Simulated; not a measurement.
Computed with DFT PBE, scalar-relativistic, plane waves, PAW. All cells share a 420 eV cutoff and Γ-centred k meshes spaced at most about 0.3 Å⁻¹ (2π included). No spin polarisation.

All energies are static (0 K, no zero-point motion).

Task: Order these relaxed structures of Mg2CdO3 by energy, lowest first, with the energy over the lowest of them.
A. Space group P-3m1 (No. 164), trigonal, a = 3.118 Å, c = 7.786 Å. Mg is surrounded by 6 O at 2.14–2.17 Å; around Cd lie 6 O at 2.36 Å; O on a site of symmetry 3m is surrounded by 3 Mg at 2.14 Å and 3 Cd at 2.36 Å; O on a site of symmetry -3m has 6 Mg at 2.17 Å.
B. Space group Immm (No. 71), orthorhombic, a = 3.120 Å, b = 4.492 Å, c = 9.484 Å. Mg is surrounded by 2 O at 2.08 Å and 4 O at 2.23–2.25 Å; Cd is surrounded by 6 O at 2.25–2.35 Å; O on a site of symmetry mm2 has 2 Mg at 2.08 Å, 2 Mg at 2.25 Å and 2 Cd at 2.35 Å; O on a site of symmetry mmm is surrounded by 4 Mg at 2.23 Å and 2 Cd at 2.25 Å.
C. Space group C2/m (No. 12), monoclinic, a = 5.451 Å, b = 9.423 Å, c = 5.461 Å, β = 109.5°. Mg on a site of symmetry 2/m has 4 O at 2.11 Å and 2 O at 2.29 Å; around Mg on a site of symmetry 2 lie 6 O at 2.12–2.24 Å; Cd has 6 O at 2.31–2.34 Å, 9 Mg at 3.13–3.15 Å and 3 Cd at 3.14–3.16 Å; O on a site of symmetry 1 is surrounded by 4 Mg at 2.11–2.24 Å and 2 Cd at 2.33–2.34 Å; 2 more sites not described.

Result: A (0 meV/atom), C (15 meV/atom), B (26 meV/atom). Counting O atoms around Cd and Mg (those within 1.25 times the shortest such distance or 1.15 times the sum of covalent radii, 1.27 where that leaves under three): A has Mg 6, Cd 6; C has Mg 6, Cd 6; B has Mg 6, Cd 6. All come from invented guesses. Shaken at random and relaxed again, A came back. The lowest form computed isn't among them: it has Mg and Cd ordered on wurtzite sites, space group Cmc2_1 (No. 36), 13.5 Å³/atom and lies 8 meV/atom below the best shown.

Cells without such a test can be saddle points. Some types were kept out of the candidates beforehand, so the set may lack a known form.
